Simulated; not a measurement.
Computed with DFT PBE, scalar-relativistic, plane waves, PAW, and for the lanthanide a 4f-in-core norm-conserving potential. Cutoff 630 eV, Γ-centred meshes of about 0.25 Å⁻¹ or finer for metals and 0.3 Å⁻¹ for insulators (2π included), Gaussian smearing. No spin polarisation.

All energies are static (0 K, no zero-point motion).

Two forms of Dy2H were relaxed alike.

1.

```
CELL_PARAMETERS angstrom
3.61681 0.00000 0.00000
-1.80840 3.13225 0.00000
0.00000 0.00000 5.56132
ATOMIC_POSITIONS crystal
Dy 0.33333 0.66667 0.24432
Dy 0.66667 0.33333 0.75568
H 0.00000 0.00000 0.00000
```

2.

```
CELL_PARAMETERS angstrom
5.92206 0.00000 0.00000
0.00000 5.92206 0.00000
0.00000 0.00000 3.62052
ATOMIC_POSITIONS crystal
Dy 0.29583 0.29583 0.00000
Dy 0.70417 0.70417 0.00000
Dy 0.79583 0.20417 0.50000
Dy 0.20417 0.79583 0.50000
H 0.00000 0.00000 0.00000
H 0.50000 0.50000 0.50000
```

Question: Which form is favoured at zero pressure, and by what margin per atom?

Answer: Cell 1 is lower, by 47 meV/atom. Cell 1 has the anti-cadmium iodide type, space group P-3m1 (No. 164), 21.0 Å³/atom and no gap on its mesh; cell 2 has the anti-rutile type, space group P4_2/mnm (No. 136), 21.2 Å³/atom and no gap. Counting H atoms around Dy (those within 1.25 times the shortest such distance or 1.15 times the sum of covalent radii), cell 1 and cell 2 both have Dy 3. Both come from trial cells of a structure search, whose lowest cell (P-4m2, 22.7 Å³/atom) lies 30 meV/atom below the lower of the two.

With hydrogen, zero-point motion can shift such differences by 10 meV/atom or more. With atoms moved at random, cell 1 came back. Cell 2 had no clear such test and can be a saddle point. Some structure types and database cells were kept out of the candidates from the start, so a known form may be missing.

The lanthanide is trivalent by construction, without f bands, f moments or other valences.

Timing: 3 of the runs behind this (PBE cell relaxation; inputs of 3 to 6 atoms) needed 1.9 to 2.9 min of wall time each, on one thread of Intel Xeon Platinum 8259CL (Skylake/Cascade Lake). Launch command: `dft run input.yaml --threads 1 --pin off --max-ram 2816MiB --backend cpu --events-out ev --progress --plain --runs-dir out`. The hosts were shared, so the times are rough. The program was a development build.
